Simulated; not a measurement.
**Phases of CaF₂ at 10 GPa**

Structure types of CaF₂ are relaxed in primitive cells with their symmetry kept at 10 GPa, on PAW files; LAPW relaxes the small cells further and takes the PAW cell for the others (marked *). The enthalpy is E + pV at zero temperature, without zero-point motion. Only the types listed were tried, and differences under about 5 meV/atom are mesh noise. The real phase may be another.

All numbers are PBE results (scalar-relativistic) from the program, with Fermi–Dirac smearing of 0.1 eV, no spin polarisation. Methods: LAPW: all electrons, basis error target 0.5 meV/atom; PAW: frozen-core files, cutoff 420 eV.

k meshes: fluorite 11×11×11, Ni2In 10×10×7, rutile 6×6×9.

| start type | ends as | a, b, c (Å) | V (Å³/atom) | H − H(lowest), LAPW (meV/atom) |
| --- | --- | --- | --- | --- |
| fluorite | fluorite, Fm-3m | 5.326, 5.326, 5.326 | 12.59 | 0.0 |
| Ni2In* | Ni2In, P6_3/mmc | 3.833, 3.833, 5.299 | 11.24 | ? |
| rutile* | rutile, P4_2/mnm | 4.979, 4.979, 3.508 | 14.50 | ? |

Question: What belongs in the row "rutile*", column "H − H(lowest), LAPW (meV/atom)"?

Answer: 169.8.

Question: Give the missing entry: row "Ni2In*", column "H − H(lowest), LAPW (meV/atom)".

Answer: 127.4.

Question: Split the lead of fluorite over Ni2In into energy and pV.

Answer: For Ni2In less fluorite: ΔE = +211.6 meV/atom, and p·ΔV = 10 GPa × -1.3503 Å³ × 6.242 meV/(GPa·Å³) = -84.3 meV/atom, together 127.3 meV/atom. fluorite wins by its internal energy, though it is the less dense.

Question: Would Ni2In gain on fluorite at higher pressure?

Answer: Yes: dH/dp = V, and its volume is smaller by 1.35 Å³/atom. Held constant, that would close the gap after about 15 GPa more, a rough figure, since the volume difference changes with pressure.

Timing: 6 timed runs behind this (inputs of 3 to 6 atoms) needed 13 to 87 s of wall time each (median 53 s), on 2 threads of Intel Xeon at 2.5 GHz (Skylake/Cascade Lake). Launch command: `dft run input.yaml --threads 2 --pin off --max-ram 5120MiB --backend cpu --events-out ev --progress --plain --runs-dir out`. The hosts were shared with other jobs. The program was a development build.
